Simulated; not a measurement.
Theory: DFT PBE, scalar-relativistic, plane waves, PAW. Several structures of AlGa3N2 were relaxed, and the powder pattern of one of them was computed from 10° to 70° in 2θ (λ = 1.5406 Å; lines under 1 % are left out).

Cu Kα1 powder pattern (kinematic, no thermal factors).
2θ (°) (relative intensity): 17.56 (33), 26.47 (19), 30.82 (99), 32.10 (77), 35.55 (76), 35.69 (33), 41.07 (25), 44.15 (100), 45.10 (3), 47.75 (80), 47.86 (8), 52.22 (10), 55.42 (15), 57.92 (72), 63.94 (11), 64.21 (31), 64.59 (1), 64.95 (1), 67.14 (3)

**Question.** Which structure gives it?
A. Space group R-3m (No. 166), trigonal, a = 2.980 Å, c = 30.890 Å. Al has 6 N at 2.06 Å; Ga on a site of symmetry 3m is surrounded by 3 N at 2.16 Å, 6 Ga at 2.98 Å, 3 Al at 2.99 Å and 3 Ga at 3.21 Å; N is surrounded by 3 Al at 2.06 Å and 3 Ga at 2.16 Å; 1 more site not described.
B. Space group P-3m1 (No. 164), trigonal, a = 3.173 Å, c = 9.468 Å. Al has 6 N at 2.07 Å; around Ga on a site of symmetry 3m lie 1 N at 1.80 Å and 3 Ga at 2.68 Å; N has 1 Ga at 1.80 Å and 3 Al at 2.07 Å; 1 more site not described.
C. Space group P3m1 (No. 156), trigonal, a = 3.220 Å, c = 9.357 Å. Around Al lie 4 N at 1.89–1.95 Å; Ga on its first site has 3 N at 1.99 Å and 1 Ga at 2.50 Å; around N on its first site lie 1 Al at 1.89 Å and 3 Ga at 1.99 Å; 3 more sites not described.
D. Space group P4/mmm (No. 123), tetragonal, a = 2.899 Å, c = 10.093 Å. Al is surrounded by 2 N at 1.88 Å; around Ga on a site of symmetry 4/mmm lie 2 Ga at 2.56 Å and 4 Ga at 2.90 Å; N has 1 Al at 1.88 Å and 4 Ga at 2.14 Å; 1 more site not described.

**Answer.** D. Its strongest line, at 2θ = 44.15°, has d = λ/(2 sin θ) = 2.050 Å and is the (1 1 0) reflection of the conventional P4/mmm cell with a = 2.899 Å, c = 10.093 Å. The others have their strongest lines at 42.1° (A); 37.8° (B); 33.5° (C).

The cells needn't be stable.
